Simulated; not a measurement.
## MgZn2, a strained cell with displaced atoms

```yaml
crystal:
  lattice:
    - [2.66639, 4.54459, 0.06620]
    - [-2.58793, 4.49929, 0.01300]
    - [0.08760, 0.07530, 8.75589]
  atoms:
    - { symbol: Mg, position: [0.35157, 0.30485, 0.05879] }
    - { symbol: Mg, position: [0.65541, 0.68441, 0.58362] }
    - { symbol: Mg, position: [0.38871, 0.28148, 0.45191] }
    - { symbol: Mg, position: [0.71079, 0.61898, 0.91954] }
    - { symbol: Zn, position: [0.03858, 0.94309, 0.02216] }
    - { symbol: Zn, position: [0.99545, 0.98286, 0.50033] }
    - { symbol: Zn, position: [0.37240, 0.80851, 0.25247] }
    - { symbol: Zn, position: [0.13787, 0.19119, 0.76389] }
    - { symbol: Zn, position: [0.82410, 0.36169, 0.26305] }
    - { symbol: Zn, position: [0.62589, 0.15113, 0.74050] }
    - { symbol: Zn, position: [0.81759, 0.84668, 0.25769] }
    - { symbol: Zn, position: [0.16347, 0.68352, 0.76424] }
```

Level: r2SCAN, no spin polarisation; 500 eV; 4×4×2 (shifted by 0.5, 0, 0.5 steps) mesh; fermi-dirac occupations (width 0.0335 eV); the program, fixed geometry.

- Charges: Bader charges in e: Mg +1.52, Zn -1.04 to -0.58. In the mean Mg gives up most and Zn takes most.
- Stress: The pressure is -2.6 GPa (compression positive), so with the atoms held at these fractions the cell would first shrink; the forces are large, so a full relaxation may end otherwise. The principal stresses -4.2, -3.7, 0.0 GPa differ, so its shape would change too.
- Formation energy: -0.08 eV an atom against the elements' usual phases (free molecules for gases, crystals otherwise, with no correction for O₂ or N₂), so it is bound against them; other compounds may still compete. Relaxing would lower it.
- Contacts: Zn–Zn at 2.36 Å: least valence density 0.38 e/Å³ and ELF 0.32 there. Mg–Zn at 2.60 Å: least valence density 0.17 e/Å³ and ELF 0.15 there. Mg–Mg at 2.94 Å: least valence density 0.11 e/Å³ and ELF 0.36 there. Both are smooth PAW fields, read partly inside the augmentation spheres.
- Electronic structure: It is a metal on this mesh, though the bands barely overlap, with about 2.3 states/eV a cell as the mean within 0.25 eV of the Fermi level.

Origin: a strained cell with displaced atoms, so it need not be a known compound. Caveats: the k mesh is coarse if the cell is a metal.

Run time: the run behind this (12 atoms in its input) took 3.4 min of wall time on 2 threads (processor not recorded). The program was a development build.
